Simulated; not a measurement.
A series in temperature on PbS

Plane-wave density functional theory, PAW datasets, Gaussian smearing 0.05 eV: harmonic lattice thermodynamics at fixed volume from displacements in the supercell given; kB is Boltzmann's constant. The results are calculated, by an electronic-structure code.

Structure of every row (space group Fm-3m, No. 225):
```
CELL_PARAMETERS angstrom
0.00000 2.95160 2.95160
2.95160 0.00000 2.95160
2.95160 2.95160 0.00000
ATOMIC_POSITIONS crystal
Pb 0.50000 0.50000 0.50000
S 0.00000 0.00000 0.00000
```

Settings of every row: paw set soft_2; functional PBEsol; spin treatment none; moment partition spheres; spin axis none; wave cutoff 420 eV; SCF start atoms; lower state search light; symmetry use detected; k mesh of unit cell 10x10x10; supercell 2x2x2.

Atom first moment, atom hubbard u: 0 on all atoms.

Limits: no spin-orbit coupling, which can matter with elements this heavy.

```csv
row,temperature (K),phonon heat capacity (kB per atom),phonon entropy (kB per atom),phonon free energy (meV per atom)
1,200,2.811,4.222,-17.65
2,300,2.912,5.385,-59.35
3,400,2.95,6.229,-109.56
4,500,2.968,6.889,-166.18
5,600,2.977,7.431,-227.95
6,700,?,?,?
7,800,2.987,8.289,-363.76
8,900,2.99,8.641,-436.74
9,1000,2.992,8.956,-512.58
```

Question: what phonon heat capacity and phonon entropy should row 6 give?

Worked fit of phonon heat capacity. At high temperature a harmonic heat capacity falls short of its limit by a term in 1/T², so take t = (100 K / T)². The shown rows have t = 0.25, 0.11111, 0.0625, 0.04, 0.02778, 0.01562, 0.01235, 0.01. Least squares give phonon heat capacity = 3 − 0.818 × t + 0.248 × t² kB per atom; a straight line predicts inner rows, each left out in turn, worse (root mean square 0.0015 against 0.00036 kB per atom). All shown rows lie on it to the printed digit. The constant, 3 kB per atom, is to be held against the harmonic limit of 3 k_B an atom. The withheld row has t = 0.02041, so the fit gives 3 − 0.818 × (0.02041) + 0.248 × (0.02041)² = 2.983 kB per atom.

The calculation gave 2.983 kB per atom. The fit meets it to the printed digit.

Worked fit of phonon entropy. Entropy rises as the heat capacity times the change of ln T, so take t = ln(T / 300 K). The shown rows have t = -0.4055, 0, 0.2877, 0.5108, 0.6931, 0.9808, 1.0986, 1.204. Least squares give phonon entropy = 5.3902 + 2.90686 × t + 0.04751 × t² kB per atom; a straight line predicts inner rows, each left out in turn, worse (root mean square 0.012 against 0.0038 kB per atom). The rows lie off it by 0.003, -0.005, -0.001, 0.002, 0.003, 0.002, 0.000, -0.003 (root mean square 0.0028 kB per atom), a smooth pattern that one more power would take up: the form is only approximate. The slope at t = 0, 2.91 kB per atom, estimates the heat capacity at 300 K. The withheld row has t = 0.8473, so the fit gives 5.3902 + 2.90686 × (0.8473) + 0.04751 × (0.8473)² = 7.887 kB per atom.

The calculation gave 7.89 kB per atom. The fit lies 0.003 kB per atom (0.063 % of the column's range) below it; its largest miss of a shown row is 0.005 kB per atom.

The other values of row 6: phonon free energy -294.01 meV per atom.

Run time: the PBEsol phonon run behind this took 54 s of wall time on 4 threads of Arm Neoverse V1, with a peak memory of 1.6 GiB. Command: `dft run input.yaml --threads 4 --pin off --max-ram 8192MiB --backend cpu --events-out ev --progress --plain --runs-dir out`. The host was shared, so the time is rough. The program was a development build.
